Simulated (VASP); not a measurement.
Here is a VASP 6.6.1 calculation.

The input INCAR:

```
SYSTEM = Mg2Si
PREC     = Accurate       ! precision mode
ENCUT    = 520            ! plane-wave cutoff, eV
EDIFF    = 1E-6           ! SCF threshold, eV
ISMEAR   = 0              ! smearing method
SIGMA    = 0.03           ! smearing width, eV
LREAL    = .FALSE.        ! projectors in reciprocal space
LASPH    = .TRUE.         ! aspherical terms in the spheres
NELM     = 100            ! most SCF steps
ALGO     = Fast           ! electronic algorithm
ISIF     = 2              ! what is computed and relaxed
LWAVE    = .FALSE.        ! write WAVECAR
LCHARG   = .TRUE.         ! write CHGCAR
LDIPOL   = .TRUE.       
IDIPOL   = 3            
DIPOL    = 0.5 0.5 0.500
GGA      = PE             ! functional
LVHAR    = .TRUE.       
LVACPOTAV= .TRUE.       
KPAR     = 2
```

The input KPOINTS:

```
Automatic mesh
0
G
  7 7 1
  0 0 0
```

Contents of POSCAR:

```
Mg2Si                                   
1.0
    4.4967607000      0.0000000000      0.0000000000
   -2.2483804000      3.8943090000      0.0000000000
    0.0000000000      0.0000000000     31.1789060600
  Mg              Si            
     6     3
Direct
     0.0000000000000000    0.0000000000000000    0.3589943655052108
     0.3333330000000032    0.6666669999999968    0.4123909408089427
     0.6666669999999968    0.3333330000000032    0.4700000133408566
     0.0000000000000000    0.0000000000000000    0.5299999866591434
     0.3333330000000032    0.6666669999999968    0.5876090591910572
     0.6666669999999968    0.3333330000000032    0.6410056344947891
     0.6666669999999968    0.3333330000000032    0.3802289633018245
     0.3333330000000032    0.6666669999999968    0.5000016099999982
     0.0000000000000000    0.0000000000000000    0.6197710366981755
```

Potentials or basis: VASP PAW PBE potentials, release 64 (Mg, Si).

The run is started by

```bash
$ cat potpaw_PBE.64/Mg/POTCAR potpaw_PBE.64/Si/POTCAR > POTCAR
$ mpirun -np 2 vasp_std > vasp.out
```

(1) Predict the ionisation potential of the upper face.

(2) What does it give for the band gap on the k mesh?

## Answers

(1) 3.34 eV.

(2) 0.61 eV, indirect (least direct gap 1.32 eV).

Cost: the VASP run behind this took 1.7 min of wall time on 2 MPI ranks of Intel Xeon Platinum 8488C (Sapphire Rapids). The host was shared, so the time is rough.
